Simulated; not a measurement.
Magnetic orders of a Sr3Ti2O3 cell

The calculation used DFT PBE, scalar-relativistic, plane waves, PAW. Cutoff 420 eV, Γ-centred meshes of about 0.25 Å⁻¹ or finer for metals and 0.3 Å⁻¹ for insulators (2π included), Gaussian smearing. Collinear spin where magnetic atoms keep a moment.

The cell below was relaxed from parallel moments. Cell and atoms were then relaxed again from each of the other starts listed; signs follow the order of the atoms, and wave vectors are in units of this cell's reciprocal vectors.

```xyz
8
Lattice="6.6758 0.0000 0.0000 -3.3379 5.7814 0.0000 0.0000 0.0000 5.1907" Properties=species:S:1:pos:R:3 pbc="T T T"
Sr    2.2859    0.0000    2.5953
Sr    2.1950    3.8018    2.5953
Sr   -1.1429    1.9796    2.5953
Ti    0.0000    3.8543    0.0000
Ti    3.3379    1.9271    0.0000
O     3.0222    0.0000    0.0000
O     1.8268    3.1642    0.0000
O    -1.5111    2.6173    0.0000
```

A. no spin polarisation
B. opposed moments in the cell: · · · ↑ ↓ · · ·
C. parallel moments

Question: Rank the orders by energy.

Answer: B and C end in one state (ferromagnetic moments up to 0.5 μB), which is lowest, 24 meV/atom under the next.

```
start      ends with  ΔE (meV/atom)  largest site moment (μB)  net moment (μB/atom)  V (Å³/atom)  gap on mesh (eV)  group
    B  ferromagnetic              0                      0.51                  0.25        25.04              0.00  P-62m
    C  ferromagnetic              0                      0.51                  0.25        25.04              0.00  P-62m
    A     no moments             24                      0.00                  0.00        24.98              0.00  P-62m
```

Only these collinear orders were computed.

Timing: 3 of the runs behind this (PBE cell relaxation; inputs of 8 atoms) took 2.7 to 5.3 min of wall time each, on one thread of Arm Neoverse V1. Launch command: `dft run input.yaml --threads 1 --pin off --max-ram 2560MiB --backend cpu --events-out ev --progress --plain --runs-dir out`. The hosts were shared, so the times are rough. The program was a development build.
